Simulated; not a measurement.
The computed numbers are results of r²SCAN, scalar-relativistic (no spin polarisation) in a plane-wave PAW code at 500 eV, Γ-centred 10×10×10 mesh, 0.05 eV Gaussian smearing; PAW files: the program's generated set soft_2.

A compound XAs has these computed properties.

| Item | Value |
| --- | --- |
| Space group | P-6m2 (No. 187) |
| Conventional cell | a = 4.230 Å, b = 4.230 Å, c = 3.877 Å, α = 90.00°, β = 90.00°, γ = 120.00° |
| Volume | 30.04 Å³/atom |
| Band gap | 0.04 eV (close to the smearing width) |
| Smallest direct gap | 0.04 eV |
| Bader charges | X 1.63; As -1.63 e |
| f electrons (orthogonalised atomic orbitals) | X 0.20 |
| Bulk modulus (Birch–Murnaghan) | 63 GPa |
| Pressure derivative B0′ | 4.1 |

Sites: X on 1a, As on 1f.

Problem. Which element is X?
A. Cs
B. Ce
C. Pr
D. La

Solution. D. X is La, so the compound is LaAs.

The start was a prototype's sites filled with these elements. The Crystallography Open Database lists the compound in space group Fm-3m (rock salt), so this is a trial structure.

For elements this heavy, spin–orbit coupling would shift levels and gaps; it isn't included here.

Wall times with 2 atoms in the input, where recorded: r2SCAN single point, 40 s; r2SCAN fixed-volume relaxation (5 runs), 36 to 43 s each. They ran on 2 threads of Arm Neoverse V2. This isn't a like-for-like benchmark. The hosts were shared, so the times are rough. The program was a development build.
